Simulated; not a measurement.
# KMgAs: the cost of one run

Computed with an electronic-structure code (DFT PBE, scalar-relativistic, plane waves, PAW, unless a step's input says otherwise).

**1. Starting point**

It takes space group P4/nmm (No. 129, tetragonal). The conventional cell has a = 4.553 Å, b = 4.553 Å, c = 7.734 Å, α = 90.00°, β = 90.00°, γ = 90.00°. K (site symmetry 4mm) is surrounded by 5 As at 3.47 to 3.49 Å and 4 Mg at 3.58 Å and 4 K at 3.90 Å. Around Mg (site symmetry -4m2) lie 4 As at 2.71 Å. Around As (site symmetry 4mm) lie 4 Mg at 2.71 Å and 5 K at 3.47 to 3.49 Å.

Structure file:

```
K Mg As
1.0
     4.55263    0.00000    0.00000
     0.00000    4.55263    0.00000
     0.00000    0.00000    7.73357
K Mg As
2 2 2
Cartesian
  0.0000 2.2763 2.7625
  2.2763 0.0000 4.9711
  0.0000 0.0000 0.0000
  2.2763 2.2763 0.0000
  0.0000 2.2763 6.2563
  2.2763 0.0000 1.4772
```

Source of the structure: the Materials Project (structure only).

**2. A first look at the start**

Contents of input.yaml:

```yaml
crystal:
  lattice:
    - [4.55263303, 0.0, 0.0]
    - [0.0, 4.55263303, 0.0]
    - [0.0, 0.0, 7.73356801]
  atoms:
    - { symbol: K, position: [0.0, 0.5, 0.35720564] }
    - { symbol: K, position: [0.5, 0.0, 0.64279436] }
    - { symbol: Mg, position: [0.0, 0.0, 0.0] }
    - { symbol: Mg, position: [0.5, 0.5, 0.0] }
    - { symbol: As, position: [0.0, 0.5, 0.80898436] }
    - { symbol: As, position: [0.5, 0.0, 0.19101564] }
basis:
  ecutwfc: 420
kpoints:
  mp_grid: { grid: [4, 4, 4] }
hamiltonian:
  xc: pbe
scf:
  occupations: { method: gaussian, width: 0.1 }
output:
  forces: true
  stress: true
  eigenvalues: true
```

Run with:

```
$ dft run input.yaml --threads 4 --pin off --max-ram 5120MiB --backend cpu --events-out ev --progress --plain --runs-dir out
```

Q: Estimate wall time and peak memory on 4 threads of an x86-64 CPU, shared host.

About 2.1 s, with a peak of 0.66 GiB.
